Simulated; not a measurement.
**Lattice dynamics at Γ of Bi2O3 (A-La2O3 type)**

Perturbation theory with PBEsol on the PBEsol cell, ground state and force constants on a 6×6×4 mesh. All values are calculated for a non-magnetic cell, which may be hypothetical.

Space group P-3m1 (No. 164), trigonal; conventional cell a = 3.847 Å, c = 5.912 Å, 15.16 Å³ an atom. Bi is surrounded by 7 O at 2.30–2.64 Å; O is surrounded by 6 Bi at 2.64 Å; O is surrounded by 4 Bi at 2.30–2.34 Å.

Space group P-3m1 (No. 164). a = 3.847 Å, b = 3.847 Å, c = 5.912 Å, α = 90.00°, β = 90.00°, γ = 120.00°
```json
{"atom": "Bi", "site": "2d", "symmetry": "3m.", "x": "0.3333", "y": "0.6667", "z": "0.2424"}
{"atom": "O", "site": "1a", "symmetry": "-3m.", "x": "0.0000", "y": "0.0000", "z": "0.0000"}
{"atom": "O", "site": "2d", "symmetry": "3m.", "x": "0.3333", "y": "0.6667", "z": "0.6319"}
```

Optical modes without the longitudinal term:
```csv
ω (cm⁻¹),degeneracy,"IR intensity, summed over the level ((D/Å)²/amu)"
54,2,96.00
64,2,0.00
123,1,41.57
160,1,0.00
341,2,11.39
371,2,0.00
410,1,0.00
415,1,7.85
```

The zone-centre optical frequencies run from 54 to 415 cm⁻¹, none imaginary (the rest of the zone wasn't tested). With the long-range field the highest mode reaches 487 cm⁻¹. By the program's warning the force constants, and with them frequencies and ε⁰, aren't converged on this mesh. Of the real levels 4 are infrared active, the strongest at 54 cm⁻¹.

The clamped-ion dielectric constant comes out as 8.70 along x and y, 8.62 along z. With the ions relaxed, ε⁰ is 472 along x and y, 87 along z. Born charges, averaged over directions: Bi +4.92, O -3.41 to -3.22 e. The program notes that the ground state's band table doesn't vouch for all the bands that the response reads.

For comparison, on the r2SCAN cell the mean ε∞ is 7.66 with r2SCAN (ground state on 6×6×4; least gap 1.48 eV in its run on 12×12×4 and the special points), 8.42 with PBE (ground state on 6×6×4; least gap 1.14 eV in its run on 12×12×4 and the special points).

Spin-orbit coupling is left out; in compounds of Pb, Bi, Tl or Hg it can lower a gap by up to about 1 eV, split its edges or invert the bands.

Cost: 8 timed runs behind this took 4.2 to 89 s of wall time each (median 33 s), on 2 threads of AMD EPYC 7R13 (Zen 3), plus one NVIDIA H100 GPU for 3 of the runs. Among them: PBE band structure (5 atoms), 4.2 s on 2 threads; r2SCAN single point (5 atoms), 7.1 s on 2 threads; PBEsol relaxation (5 atoms), 21 s on 2 threads; PBE relaxation (5 atoms), 29 s on 2 threads; r2SCAN relaxation (5 atoms), 37 s on 2 threads; PBEsol phonon run, 43 s on one NVIDIA H100 GPU, with 2 threads. This isn't a like-for-like benchmark. The hosts were shared, so the times are rough. The program was a development build.
